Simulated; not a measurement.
## FeS (zincblende structure)

The computed numbers are results of PBEsol, scalar-relativistic (collinear spin) in a plane-wave PAW code at 420 eV, Γ-centred 10×10×10 mesh, 0.05 eV Gaussian smearing; PAW files: the program's generated set soft_2.

```cif
data_structure
_symmetry_space_group_name_H-M 'P 1'
_symmetry_Int_Tables_number 1
_cell_length_a 3.4406
_cell_length_b 3.4406
_cell_length_c 3.4406
_cell_angle_alpha 60.000
_cell_angle_beta 60.000
_cell_angle_gamma 60.000
_cell_volume 28.80
loop_
_atom_site_label
_atom_site_type_symbol
_atom_site_fract_x
_atom_site_fract_y
_atom_site_fract_z
_atom_site_occupancy
Fe1 Fe 0.00000 0.00000 0.00000 1
S1 S 0.25000 0.25000 0.25000 1
```

This is a trial structure; measured cells of the compound in the Crystallography Open Database are in space groups P4/nmm, P-62c, P63/mmc.

Magnetic state: non-magnetic, site spin moments none.

At this volume the pressure is 0.11 GPa; it isn't quite the equilibrium of this level of theory.

Path: Γ–X–U | K–Γ–L–W–X, with Γ = (0.000, 0.000, 0.000), X = (-0.500, -0.500, 0.000), U = (-0.375, -0.375, 0.250), K = (-0.375, 0.000, 0.375), L = (0.000, 0.000, 0.500), W = (-0.500, -0.250, 0.250) in reciprocal vectors of the calculation's cell.

**Question.** Is it a metal or an insulator, and if it has a gap, where are the band edges on this path?

**Answer.** A metal: bands cross the Fermi level.

Bands as a text map, energy in eV from the Fermi level (dashes), each leg drawn with the same width, + spin up, o spin down, # both:
```
  4.86 |    ##               #                          
  4.57 | #                       #                      
  4.29 |                      #                         
  4.00 |#                      ##                       
  3.71 |                                                
  3.43 |                                                
  3.14 |##                   #####                      
  2.86 | #                  #     #                     
  2.57 |  #                # #   # #                    
  2.29 |  #                  #                          
  2.00 |   #              #         #                   
  1.71 |   #                #        #                  
  1.43 |                 #  #     #   ####              
  1.14 |    #                            ###            
  0.86 |    #           #  #              # ##          
  0.57 |              ##           #       #  #####     
  0.29 |     #       #    ##                #      #    
  0.00 |----------########----------#--------#------##--
 -0.29 |      #####       #                   ##########
 -0.57 |      #          #           #                  
 -0.86 |     #######  ###             ##################
 -1.14 |  ###     ######  ##         ######         ##  
 -1.43 |##              ##  #########     ##### o###    
 -1.71 |  #              ####              #   #+       
 -2.00 |   ##           #                   #           
 -2.29 |     ###########                     ###########
 -2.57 |                                                
 -2.86 |                                                
        Γ      X      UK       Γ       L       W       X
```

The starting moments died out; a magnetic state reached from other starts isn't excluded. Compounds of this kind are often insulators, so the metal found may come from the functional, which lacks a U or exact exchange, or from the structure. No antiparallel order was tried, and in such compounds it can hold moments and open a gap where a parallel start collapses.

The run behind this (2 atoms in its input, 3 SCF iterations) took 6.8 s of wall time on 4 threads (processor not recorded). The command was `dft run input.yaml --threads 4 --pin off --max-ram 4096MiB --backend cpu --events-out ev --progress --plain --runs-dir out`. The program was a development build.
